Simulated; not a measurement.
Two free-standing sheets computed with an electronic-structure code: SiC (honeycomb monolayer, relaxed with r2SCAN, a = 3.078 Å); ZrO2 (2H monolayer, relaxed with r2SCAN, a = 3.131 Å). Levels count from the vacuum; they are Kohn-Sham or hybrid levels of free sheets, without interface dipoles, strain from stacking or quasiparticle shifts. Computed values alone, no measurements; non-magnetic cells, some hypothetical.

| level | SiC valence top (eV) | SiC conduction bottom (eV) | ZrO2 valence top (eV) | ZrO2 conduction bottom (eV) |
| --- | --- | --- | --- | --- |
| PBE | -5.02 | -2.44 | -8.06 | -6.34 |
| r2SCAN | -5.18 | -2.31 | -8.48 | -6.35 |
| HSE06 | -5.49 | -2.11 | -9.30 | -6.14 |
| PBE0 | -5.84 | -1.76 | -9.70 | -5.79 |

**Question.** Work out the band offsets of the pair with HSE06.

**Answer.** Valence offset: -5.49 − (-9.30) = 3.81 eV, with SiC on top. Conduction offset: |-2.11 − (-6.14)| = 4.03 eV, with ZrO2 lower.

**Question.** Which type of alignment is that, and where do carriers collect?

**Answer.** Type III: the conduction bottom of ZrO2 lies 0.65 eV below the valence top of SiC, so charge would flow and shift the levels. The levels disagree: PBE type III, r2SCAN type III, HSE06 type III, PBE0 type II.

**Question.** What is the lattice mismatch?

**Answer.** (3.131 − 3.078)/3.078 = +1.7 %, so a stack forms a moiré pattern or strains both layers.

**Question.** Do the edges of SiC straddle the water redox levels at pH 0, −4.44 and −5.67 eV?

**Answer.** The conduction bottom, -2.11 eV, lies 2.33 eV above H⁺/H₂, and the valence top, -5.49 eV, 0.18 eV above O₂/H₂O: no.

Where an edge lies off the special points, it is a point of the mesh or the k point where a search put PBE's edge or least direct gap, reused for the other functionals, whose own edges may lie a little apart; PBE's own value is read along its path and can be a few hundredths of an eV high.

The meshes of the hybrids are coarse, so their gaps aren't converged to the digits shown.

Timing: 12 timed runs behind this (inputs of 2 to 3 atoms) took 3 to 56 s of wall time each (median 14 s), on 2 threads of AMD EPYC 7R13 (Zen 3), plus one NVIDIA H100 GPU for 8 of the runs. Of these: PBE band structure (2 runs), 3 to 4.8 s each on 2 threads; r2SCAN relaxation (2 runs), 12 to 16 s each on one NVIDIA H100 GPU, with 2 threads; PBE relaxation (2 runs), 7.7 to 27 s each on one NVIDIA H100 GPU, with 2 threads; PBE0 single point (2 runs), 23 to 56 s each on one NVIDIA H100 GPU, with 2 threads. This isn't a like-for-like benchmark. The hosts were shared, so the times are rough. The program was a development build.
